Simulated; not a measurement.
Computed with DFT PBE, scalar-relativistic, plane waves, PAW. All cells share a 420 eV cutoff and Γ-centred k meshes spaced at most about 0.3 Å⁻¹ (about 0.25 or finer for metals, 2π included). No spin polarisation.

Each guess is relaxed in cell and atoms at zero pressure, on a coarse mesh first where it starts far from rest and then on a converged one. The steps can't lower the symmetry of the start, but it can rise. Energies are static (0 K, no zero-point motion).

Two unrelaxed guesses for SnF5:

Guess 1.

```yaml
crystal:
  lattice:
    - [4.50804, 0.00000, 0.00000]
    - [0.00000, 4.50804, 0.00000]
    - [0.00000, 0.00000, 4.59117]
  atoms:
    - { symbol: Sn, position: [0.50000, 0.50000, 0.00000] }
    - { symbol: F, position: [0.00000, 0.00000, 0.00000] }
    - { symbol: F, position: [0.00000, 0.50000, 0.80714] }
    - { symbol: F, position: [0.50000, 0.00000, 0.19286] }
    - { symbol: F, position: [0.50000, 0.50000, 0.61297] }
    - { symbol: F, position: [0.50000, 0.50000, 0.38703] }
```

Guess 2.

```yaml
crystal:
  lattice:
    - [4.84323, 0.00000, 0.00000]
    - [-2.42161, 4.19436, 0.00000]
    - [0.00000, 0.00000, 3.97377]
  atoms:
    - { symbol: Sn, position: [0.00000, 0.00000, 0.00000] }
    - { symbol: F, position: [0.33333, 0.66667, 0.00000] }
    - { symbol: F, position: [0.66667, 0.33333, 0.00000] }
    - { symbol: F, position: [0.50000, 0.00000, 0.50000] }
    - { symbol: F, position: [0.50000, 0.50000, 0.50000] }
    - { symbol: F, position: [0.00000, 0.50000, 0.50000] }
```

**Question.** Where do they end, and which end is lower?

**Answer.** Guess 1 ends lower, by 0.81 eV/atom. Guess 1: P-4m2 at 15.6 Å³/atom → P4/mmm at 21.4 Å³/atom; Guess 2: P6/mmm at 13.5 Å³/atom → P6/mmm at 13.2 Å³/atom. Counting F atoms around Sn (those within 1.25 times the shortest such distance or 1.15 times the sum of covalent radii; a plus sign parts nearer from farther groups; the shortest distance is added where it is long for a bond), the end of guess 1 has Sn 2+4 and the end of guess 2 has Sn 6 from 2.4 Å. End of guess 1. Conventional cell: a = 4.337 Å, c = 6.833 Å. Sn has 2 F at 1.88 Å and 4 F at 2.17 Å; F on a site of symmetry 4/mmm has 4 F at 2.17 Å (long contacts); around F on a site of symmetry mmm lie 2 F at 2.17 Å and 2 Sn at 2.17 Å; 1 more site not described. End of guess 2. Conventional cell: a = 4.126 Å, c = 5.359 Å. Sn is surrounded by 6 F at 2.38 Å; F on a site of symmetry -6m2 has 3 F at 2.38 Å, 3 Sn at 2.38 Å and 6 F at 2.93 Å; F on a site of symmetry mmm is surrounded by 4 F at 2.06 Å and 4 F at 2.93 Å (long contacts).

Ends held by symmetry can be saddle points. Weakly bound directions are ill-defined at this level, which has no dispersion term (P4/mmm, P6/mmm), and this can change margins and order among such cells. In P4/mmm, P6/mmm an odd number of electrons in the primitive cell allows no gap without spin; a larger cell or a magnetic state could open one. A magnetic state wasn't ruled out in cells without spin, among them P4/mmm, P6/mmm.
